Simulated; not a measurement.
The cell is an ordered 6-atom cell of Al3As2N on the zincblende lattice (Imm2); cell and atoms were relaxed with r2SCAN. It is orthorhombic, Imm2 (No. 44); conventional cell a = 3.694 Å, b = 11.221 Å, c = 5.148 Å, 17.78 Å³ an atom. Around N lie 4 Al at 1.90–2.07 Å; around Al lie 2 N at 2.07 Å and 2 As at 2.44 Å; around As lie 4 Al at 2.40–2.46 Å; around Al lie 1 N at 1.90 Å and 3 As at 2.40–2.46 Å.

```cif
data_structure
_symmetry_space_group_name_H-M 'P 1'
_symmetry_Int_Tables_number 1
_cell_length_a 6.4430
_cell_length_b 6.4430
_cell_length_c 6.4430
_cell_angle_alpha 146.679
_cell_angle_beta 58.906
_cell_angle_gamma 132.909
_cell_volume 106.69
loop_
_atom_site_label
_atom_site_type_symbol
_atom_site_fract_x
_atom_site_fract_y
_atom_site_fract_z
_atom_site_occupancy
N1 N 0.99874 0.99874 0.00000 1
Al1 Al 0.18236 0.68236 0.50000 1
As1 As 0.33252 0.99539 0.33713 1
Al2 Al 0.64938 0.78906 0.86032 1
As2 As 0.65827 0.99539 0.66287 1
Al3 Al 0.92873 0.78906 0.13968 1
```

3 runs of a PAW code on this cell differ in the functional (and in the settings that go with it). Levels are in eV from each run's valence top; v1 is the last filled band, c1 the first empty one.

Run A, mean stress 0.0 GPa (compression positive):

| point | v2 | v1 | c1 | c2 |
| --- | --- | --- | --- | --- |
| Γ | -1.49 | -0.27 | 0.24 | 2.85 |
| X | -1.48 | 0.00 | 0.33 | 2.47 |
| F₀ | -2.69 | -1.85 | 1.27 | 1.52 |

Run B, mean stress +2.3 GPa (compression positive):

| point | v2 | v1 | c1 | c2 |
| --- | --- | --- | --- | --- |
| Γ | -1.40 | -0.26 | -0.17 | 2.46 |
| X | -1.42 | 0.00 | 0.02 | 2.03 |
| F₀ | -2.57 | -1.78 | 0.91 | 1.17 |

Run C, mean stress -0.1 GPa (compression positive):

| point | v2 | v1 | c1 | c2 |
| --- | --- | --- | --- | --- |
| Γ | -1.56 | -0.29 | 0.52 | 3.15 |
| X | -1.56 | 0.00 | 0.61 | 2.75 |
| F₀ | -2.77 | -1.90 | 1.55 | 1.80 |

**Question.** Match the runs to PBE, r2SCAN, HSE06.

**Answer.** A is r2SCAN, B is PBE, C is HSE06. In order of the gap: PBE none (overlap 0.17), r2SCAN 0.24, HSE06 0.52 eV.

Simulation only: spin-unpolarised, and no claim that this is the phase found in nature.

Spin-orbit coupling is left out.

The program warns that its thresholds are loose for a hybrid's stress.

Where bands overlap, v1 and c1 are numbered by the electron count and aren't everywhere filled or empty.

Overlapping bands make a metal at that level, for which these meshes are coarse; small forces, stresses and energy differences are uncertain. A small overlap in a semilocal functional can be an artefact that a hybrid or GW lifts.

Wall time of the runs with 6 atoms in the input: PBE band structure, 9.5 s; r2SCAN single point, 18 s; PBE relaxation, 57 s; r2SCAN relaxation, 65 s; HSE06 single point, 3.6 min. They ran on 4 threads of Arm Neoverse V2. Launch command: `dft run input.yaml --threads 4 --pin off --max-ram 6451MiB --backend cpu --events-out ev --progress --plain --runs-dir out`. This isn't a like-for-like benchmark. The hosts were shared, and the program was a development build.
